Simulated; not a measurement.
Stability test of a BaNbTe3 cell

These are results of an electronic-structure code, DFT PBE, scalar-relativistic, plane waves, PAW, not measurements. Cutoff 420 eV; k points 8×8×8 on the computed 5-atom cell (Γ-centred); Gaussian smearing, width 0.10 eV; no spin polarisation.

The cell below (5 atoms, Pm-3m (No. 221)) is relaxed within its symmetry. It is a trial structure, and others of BaNbTe3 can lie lower.

```
Ba Nb Te
1.0
     5.53529    0.00000    0.00000
     0.00000    5.53529    0.00000
     0.00000    0.00000    5.53529
Ba Nb Te
1 1 3
Direct
  0.00000 0.00000 0.00000
  0.50000 0.50000 0.50000
  0.00000 0.50000 0.50000
  0.50000 0.00000 0.50000
  0.50000 0.50000 0.00000
```

For the test it was strained at random by about 1.5 %, the atoms were moved at random (σ = 0.10 Å), and all was relaxed without symmetry on a coarse k mesh of 4×4×4 with 0.1 eV smearing. The unmoved cell, run with the same settings, is the reference; its energy there differs by 26 meV/atom from that of the cell above, which cancels only where start and end are alike, and differences of a few meV/atom aren't resolved.

Spin–orbit coupling is left out.

**Question.** Is the structure stable against such a distortion?

**Answer.** It doesn't return. The energy falls by 21 meV/atom on that mesh, the volume changes by -0.4 %, and the end has space group Pm (No. 6) at a loose tolerance.

Cost: 3 runs of about 11 core-minutes in all, on AMD EPYC 7R43 (Zen 3) (shared hosts).